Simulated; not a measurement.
input.yaml

```yaml
crystal:
  lattice:
    - [3.6966331259, 0.0, 0.0]
    - [-1.8483165629, 3.2013781955, 0.0]
    - [0.0, 0.0, 12.6439025296]
  atoms:
    - { symbol: Nd, position: [1.0, 0.0, 1.0], spin: 3.683 }
    - { symbol: Nd, position: [1.0, 0.0, 0.5], spin: 3.683 }
    - { symbol: Nd, position: [0.3333333333, 0.6666666667, 0.75], spin: -3.688 }
    - { symbol: Nd, position: [0.6666666667, 0.3333333333, 0.25], spin: -3.688 }
hamiltonian:
  xc: revpbe
  pseudopotentials:
    kind: paw
    paw:
      Nd: "pseudopotentials/Nd.paw"
basis:
  ecutwfc: 420
  fft_grid_basis: typed
kpoints:
  mp_grid: { grid: [13, 13, 4], shift: [0, 0, 0] }
magnetization:
  spin_polarized: true
scf:
  occupations: { method: fermi_dirac, width: 0.05 }
output:
  stress: true
```

Output

```
band count auto-derived: 59 (N_el = 56.0; filled up to band 28; 43 by the electrons, moments and atoms)
Engine: dft, x86_64-unknown-linux-gnu
Pseudopotentials: kind: paw
Pseudopotential: Nd, paw, valence charge 14, recommended cutoff 420 eV (normal) 
Functional definition: revPBE
  parameter kappa = 1.245
  parameter beta = 0.06672455060314922
  exchange = pbe_x(kappa = kappa, mu = beta*pi^2/3)
  correlation = pbe_c(beta = beta)
Crystal: 4 atoms, lattice volume = 149.632 Å³
Basis set: ecut = 420 eV, 2947 PW (Γ)
Bands: 59, of which v1, the nominal top of the filled ones, is band 28 counted from 1 (27 counted from 0)
Symmetry: 24 space group operations
Space group: P63/mmc (ITA 194), of the structure as read, at distance tolerance 5.3e-5 Å
Magnetic group: BNS 194.263 (UNI 1493), of the structure as read, at distance tolerance 5.3e-5 Å
k-points: 63 of 676
Non-local potential: Nd, projectors of the file, l = 0: 3, l = 1: 2, l = 2: 2, l = 3: 3
PAW form: soft (Blöchl's): semilocal exchange-correlation on the pseudo side does not see the compensation charge
PAW frozen core: Nd, regenerated for the run's functional, and the local potential with it (the file was generated under x = pbe(κ = 0.804, μ = 0.2195149727645171), c = pbe(β = 0.06672455060314922))
PAW one-centre angular grid: Nd, 590 points (default); XC on 64 Gauss nodes
Initial density: superposition of atomic densities (chi_scale 0.1, normalization cell)
Starting moments: Σ|m| = 14.742 μB on 4 of 4 sites
Initial wavefunctions: pseudopotential atomic-orbital guess
Functional: x = revpbe(κ = 1.245, μ = 0.2195149727645171), c = pbe(β = 0.06672455060314922)
iter 1 solved again at ethr=9.14e-5 eV; its pass at ethr=3.10e-3 eV (dr2=5.12e-2 eV) is discarded
SCF iter   1: F=—  HF=-29347.302979 eV  |F-HF|=—  |Δ(HF+E_count)|=         —  Δρ=5.05e-2 (↑5.05e-2 ↓5.05e-2)  dr2=5.25e-2  dr2_m=3.48e0  M=-0.053 μB ∫|m|=14.471 μB  β_m=0.30  ethr=9.14e-5  ⟨swp⟩=3.2  Hψ=34638  notcnv=0
Mixer restart at iter 1: flushing history
spin=Collinear: Kerker preconditioning applied to the charge; magnetization (m = ρ↑ − ρ↓) channel mixes plain (no charge-response kernel on spin).
SCF iter   2: F=—  HF=-29348.927183 eV  |F-HF|=—  |Δ(HF+E_count)|=         —  Δρ=3.72e-2 (↑3.70e-2 ↓3.72e-2)  dr2=3.56e-2  dr2_m=1.86e0  M=-0.054 μB ∫|m|=14.640 μB  β_m=0.30  ethr=9.14e-5  ⟨swp⟩=2.0  Hψ=14738  notcnv=0
...
Free energy (F): -29352.622113 eV
Harris-Foulkes:  -29352.622113 eV  (|F-HF|=3.44e-9)
Internal energy: -29352.524424 eV  (E = F + TS)
E sigma→0 (E₀):  -29352.573269 eV
Entropy (-TS):   -0.097689 eV (-24.422 meV/atom)
Fermi energy:    10.922742 eV
--- Per-component energies (eV) ---
  E_band       = -126.253782
  E_kinetic    = 1419.102998
  E_local      = -3260.313014  (includes V_loc(G=0)·N_el)
  E_nonlocal   = 221.349459
  E_hartree    = 1284.512046
  E_xc         = -887.146300
  E_vxc        = -954.098771  (∫ρ·V_xc dr)
  E_paw        = -23256.526186  (= ΣΔE_a)
  E_vpaw       = -121.319325  (= ΣTr[D̂ρ^β])
  E_aug_tail   = -0.000000  (compensation charges beyond the density's cutoff)
  E_ewald      = -4873.216255
  E_core_change = -0.287172  (= ΣΔE_core)
  E_smearing   = -0.097689  (= −TS)
  E_closure    = 0.000000  (closes the sum)
  Σ components = -29352.622113   (vs F -29352.622113, Δ=0.00e0)
--- Stress (GPa, compression-positive) ---
        0.403923      -0.000037      -0.000000
        0.000037       0.403923       0.000000
       -0.000000      -0.000000       0.341264
  P = ⅓ Tr σ = 0.3830 GPa (3.830 kbar)
--- Band table (eV; the first three rows and the last of 174) ---
  k-point 0 ↑: bands = ["-26.4421", "-26.4412", "-24.8009", "-24.7994", "-7.8332", "-7.7198", "-7.3163", "-7.3163", "-7.3148", "-7.3148", "-6.4689", "-6.3162", "-5.9930", "-5.9930", "-5.9909", "-5.9909", "7.2505", "8.2089", "8.9825", "9.4507", "10.5311", "10.5321", "10.5329", "10.5329", "10.5356", "10.5356", "10.6039", "10.7002", "11.5154", "11.5267", "11.6059", "11.6059", "11.6074", "11.6074", "11.6637", "12.2301", "12.5075", "12.5359", "12.5697", "12.5697", "12.5957", "12.5957", "12.8758", "12.9448", "12.9784", "12.9784", "13.0400", "13.0400", "13.1795", "13.1795", "13.3730", "13.3730", "13.6431", "13.6431", "13.6995", "13.6995", "13.7304", "13.7571", "13.7920"]
  k-point 1 ↑: bands = ["-26.4420", "-26.4413", "-24.8006", "-24.7996", "-7.8180", "-7.7380", "-7.3160", "-7.3160", "-7.3150", "-7.3150", "-6.4450", "-6.3373", "-5.9926", "-5.9926", "-5.9912", "-5.9911", "7.3454", "7.9763", "9.1508", "9.4309", "10.5311", "10.5319", "10.5333", "10.5333", "10.5352", "10.5352", "10.6216", "10.6900", "11.5121", "11.5241", "11.6057", "11.6061", "11.6068", "11.6072", "11.7642", "12.2881", "12.3290", "12.5472", "12.5647", "12.5820", "12.5857", "12.6053", "12.8769", "12.9136", "12.9582", "12.9928", "13.0274", "13.0925", "13.1769", "13.1787", "13.3495", "13.4273", "13.5516", "13.6078", "13.7053", "13.7122", "13.7346", "13.7536", "13.7687"]
  k-point 2 ↑: bands = ["-26.4416", "-26.4416", "-24.8001", "-24.8001", "-7.7795", "-7.7795", "-7.3155", "-7.3155", "-7.3155", "-7.3155", "-6.3897", "-6.3897", "-5.9919", "-5.9919", "-5.9919", "-5.9919", "7.6111", "7.6111", "9.3454", "9.3454", "10.5314", "10.5314", "10.5342", "10.5342", "10.5342", "10.5342", "10.6598", "10.6598", "11.5172", "11.5172", "11.6060", "11.6060", "11.6066", "11.6066", "12.0258", "12.0258", "12.4277", "12.4277", "12.5704", "12.5704", "12.6019", "12.6019", "12.8841", "12.8841", "12.9652", "12.9652", "13.0854", "13.0854", "13.1768", "13.1768", "13.4149", "13.4149", "13.5096", "13.5096", "13.7311", "13.7311", "13.7419", "13.7419", "13.7446"]
  k-point 86 ↓: bands = ["-26.3404", "-26.3404", "-24.7192", "-24.7192", "-7.9363", "-7.9363", "-7.8150", "-7.8150", "-7.5787", "-7.5787", "-6.6289", "-6.6289", "-6.5064", "-6.5064", "-6.3164", "-6.3164", "10.2218", "10.2218", "10.3334", "10.3334", "10.5270", "10.5270", "10.6619", "10.6619", "10.7951", "10.7951", "10.9592", "10.9592", "11.0535", "11.0535", "11.3221", "11.3221", "11.4246", "11.4246", "11.5064", "11.5064", "11.6817", "11.6817", "12.0063", "12.0063", "12.5231", "12.5231", "12.8515", "12.8515", "12.9055", "12.9055", "12.9712", "12.9712", "13.4363", "13.4363", "13.6047", "13.6047", "13.6252", "13.6252", "13.6891", "13.6891", "13.9489", "13.9489", "14.8786"]
Error: SIGTERM received: cancelled ahead of the end of the searches for a lower state and the checks behind the self-consistent cycle: the result that stood is reported, with what was made of it, and may lie above the state on which the run would have ended. A resume of goes on from the state saved last, or from a result that was left at `state.next`, and makes the searches and checks that nothing else bars: give the resume the same folder of runs
Name the folder of runs with --runs-dir
```

The calculation hadn't finished when its time ran out.

Open f shells have many self-consistent states, so the state found may not be the lowest.

The revPBE equation of state behind this (4 atoms in its input) was stopped at its time limit after 9.9 min of wall time on 4 threads (processor not recorded). The program was a development build.
